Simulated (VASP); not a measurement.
Write the native input for VASP 6.6.1 that does the following.

```yaml
Task: single point
Functional: PBEsol
Potentials_or_basis: VASP PAW PBE potentials, release 64 (Yb, H)
Cutoff: 520 eV
k_mesh: 10 × 10 × 10
Occupations: gaussian, width 0.05 eV
Spin: no spin polarisation
Dipole_correction: no
Further_INCAR_settings: ALGO = Fast; EDIFF = 1e-06; NBANDS = 22
```

The structure of YbH3 lies in POSCAR:

```
YbH3
1.0
    0.0000000000      2.8651395027      2.8651395027
    2.8651395027      0.0000000000      2.8651395027
    2.8651395027      2.8651395027      0.0000000000
Yb H
1 3
Direct
    0.0000000000      0.0000000000      0.0000000000
    0.5000000000      0.5000000000      0.5000000000
    0.2500000000      0.2500000000      0.2500000000
    0.7500000000      0.7500000000      0.7500000000
```

The cell comes from a database or a generator and needn't be the stable form of this composition.

The input as run:

INCAR

```
SYSTEM = YbH3
  ALGO = Fast
  EDIFF = 1E-6
  ENCUT = 520
  GGA = PS
  ISIF = 2
  ISMEAR = 0
  LASPH = .True.
  LCHARG = .False.
  LREAL = .False.
  LWAVE = .False.
  NBANDS = 22
  NELM = 100
  PREC = Accurate
  SIGMA = 0.05
```

KPOINTS

```
k-points
0
Gamma
  10 10 10
  0 0 0
```

Potentials or basis: VASP PAW PBE potentials, release 64 (Yb, H).

Launch:

```sh
$ cat potpaw_PBE.64/Yb/POTCAR potpaw_PBE.64/H/POTCAR > POTCAR
$ mpirun -np 1 vasp_std > vasp.out
```

Results of the run:

- Pressure: -17.1 GPa
- Band gap on the k mesh: none (metal or under the smearing width)

Caveat: so large a pressure means that the cell lies far from this level's equilibrium, or that cutoff or potentials fall short; the potentials were made for another functional, which shifts forces and pressure; without U or exact exchange the f levels are misplaced, which can close gaps and shift moments and volumes.

It took 81 s on 1 thread of Intel(R) Xeon(R) 6975P-C (Granite Rapids) (shared host), peak memory 0.21 GiB.
